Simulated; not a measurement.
Method: DFT PBE, scalar-relativistic, plane waves, PAW. Settings: cutoff 420 eV, Γ-centred meshes spaced at most about 0.3 Å⁻¹, and about 0.25 Å⁻¹ or finer for metals (2π included), Gaussian smearing. Collinear spin in cells that started with moments and kept them past the coarse steps, no spin elsewhere.

These are static total energies at zero pressure. All come from trial cells, and lower structures may exist.

Question: These unrelaxed guesses for TaAlO4 are each relaxed within their symmetry. Order them by the energy at which they end, lowest first.
A.

```
CELL_PARAMETERS angstrom
3.28316 0.00000 0.00000
0.00000 3.28316 0.00000
0.00000 0.00000 5.77036
ATOMIC_POSITIONS crystal
Ta 0.50000 0.50000 0.50000
Al 0.00000 0.00000 0.00000
O 0.50000 0.00000 0.00000
O 0.00000 0.50000 0.00000
O 0.00000 0.00000 0.27370
O 0.00000 0.00000 0.72630
```

B.

```
CELL_PARAMETERS angstrom
3.16834 0.00000 0.00000
0.00000 3.53750 0.00000
0.00000 0.00000 5.48906
ATOMIC_POSITIONS crystal
Ta 0.50000 0.00000 0.50000
Al 0.00000 0.00000 0.00000
O 0.00000 0.50000 0.66842
O 0.50000 0.50000 0.16513
O 0.50000 0.50000 0.83487
O 0.00000 0.50000 0.33158
```

C.

```
CELL_PARAMETERS angstrom
4.68869 0.00000 0.00000
-2.34434 4.06052 0.00000
0.00000 0.00000 3.64242
ATOMIC_POSITIONS crystal
Ta 0.00000 0.00000 0.00000
Al 0.66667 0.33333 0.00000
O 0.33333 0.66667 0.00000
O 0.66436 0.83218 0.50000
O 0.16782 0.83218 0.50000
O 0.16782 0.33564 0.50000
```

Answer: B (ends in Pmmm, 0 meV/atom), A (ends in P4/mmm, 0.64 eV/atom), C (ends in P-6m2, 0.83 eV/atom).

No dispersion correction is applied, so the spacing and binding between layers, chains or molecules are poorly described (Pmmm), and this can change margins and order among such cells. Spin–orbit coupling, which can matter for Ta, is left out. The magnetic state reached may not be the lowest. Cells relaxed within their symmetry can be saddle points. The part of the Crystallography Open Database at hand lists TaAlO4 in space groups No. 12, 60; no cell shown has one of them. Some candidate types were left out of the draw beforehand, so a known form may be missing.

Time and hardware: 3 of the runs behind this (PBE cell relaxation; inputs of 6 atoms) needed 4.7 to 7.7 min of wall time each, on one thread of Intel Xeon at 2.7 GHz. Launch command: `dft run input.yaml --threads 1 --pin off --max-ram 2560MiB --backend cpu --events-out ev --progress --plain --runs-dir out`. The hosts were shared with other jobs. The program was a development build.
